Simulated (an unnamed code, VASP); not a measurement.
## SiS2: VASP beside the unnamed code

```xyz
3
Lattice="1.6330 0.9428 5.9028 -1.6330 0.9428 5.9028 0.0000 -1.8856 5.9028" Properties=species:S:1:pos:R:3 pbc="T T T"
Si    0.0000    0.0000    0.0000
S     0.0000    0.0000    4.5883
S     0.0000    0.0000   13.1202
```

Change from the starting cell: hydrostatic strain -0.5%.

Alike in both runs: task single point; functional PBE; k mesh 10 × 10 × 10; occupations fermi-dirac, width 0.02 eV; no spin polarisation.

|  | VASP | unnamed code |
| --- | --- | --- |
| version | VASP 6.6.1 | unnamed code |
| potentials or method | VASP PAW PBE potentials, release 64 (Si, S) | plane waves, PAW |
| plane-wave cutoff (eV) | 520 | 420 |
| valence electrons in the cell | 16 | 16 |

```tsv
	VASP	unnamed code	unnamed code less VASP
gap on the k mesh at the Fermi level (eV)	1.19	1.20	+0.006
pressure (GPa)	3.2	3.5	+0.25
largest component of the traceless stress (GPa)	0.05	0.02	-0.034
rms of the force components (eV/Å)	0.062	0.072	+0.0105
```

Atom by atom the forces differ by 0.011 eV/Å (rms over components).

A k mesh can miss the band edges.

How long it took:

|  | VASP | unnamed code |
| --- | --- | --- |
| wall time | not given | 2.6 s |
| run on | 1 core | 4 threads |
| processor | Intel Xeon 6975P-C (Granite Rapids) | Arm Neoverse N1 |
| launch command | `mpirun -np 1 vasp_std > vasp.out` | `dft run input.yaml --threads 4 --pin off --max-ram 3686MiB --backend cpu --events-out ev --progress --plain --runs-dir out` |

Each run was timed once on a shared host, so it is rough. A run may also have computed things that aren't shown. The unnamed code was a development build.
